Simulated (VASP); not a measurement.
PbS: single point with PBE

PbS, a slab with vacuum:

```
Pb S
1.0
     4.21695    0.00000    0.00000
     0.00000    4.21588    0.00000
     0.00000    0.00000   28.86704
Pb S
2 2
Direct
  0.05112 0.00000 0.37867
  0.55112 0.50000 0.27952
  0.54888 0.50000 0.37161
  0.04888 0.00000 0.28658
```

The cell was built by a generator and needn't be a form met in nature.

```yaml
Program: VASP 6.6.1
Task: single point
Functional: PBE
Potentials_or_basis: VASP PAW PBE potentials, release 64 (Pb_d, S)
Cutoff: 520 eV
k_mesh: 4 × 4 × 1
Occupations: gaussian, width 0.01 eV
Spin: no spin polarisation
Dipole_correction: yes
Further_INCAR_settings: ALGO = Fast; EDIFF = 1e-06; NBANDS = 28
```

| Property | Result |
| --- | --- |
| Largest force | 0.138 eV/Å |
| Band gap on the k mesh | 2.14 eV, direct |

Forces in eV/Å, atoms in the order of the input:
```
Pb  -0.002  0.000  0.105
Pb  -0.002  0.000 -0.105
S    0.002  0.000  0.138
S    0.002  0.000 -0.138
```

Levels at points of the mesh, in eV from the valence-band top:
```tsv
k point	band 16	band 17	band 18	band 19	band 20	band 21	band 22	band 23	band 24	band 25
(0.00, 0.00, 0.00)	-2.33	-2.33	-1.19	-1.18	0.00	2.14	4.08	4.72	4.79	5.11
(0.50, 0.00, 0.00)	-1.62	-0.87	-0.87	-0.02	-0.02	2.21	2.21	3.24	3.24	3.74
(0.00, 0.50, 0.00)	-1.62	-0.87	-0.87	-0.02	-0.02	2.21	2.21	3.24	3.24	3.74
(0.50, 0.50, 0.00)	-3.98	-2.54	-2.54	-1.24	-1.24	4.38	4.38	5.23	5.23	5.65
```

It took 4.2 min on 1 thread of Intel(R) Xeon(R) Platinum 8559C (Emerald Rapids), with other jobs on the host, peak memory 0.54 GiB.

Caveat: spin-orbit coupling is left out, which as a rule narrows the gap of such compounds by several tenths of an eV.
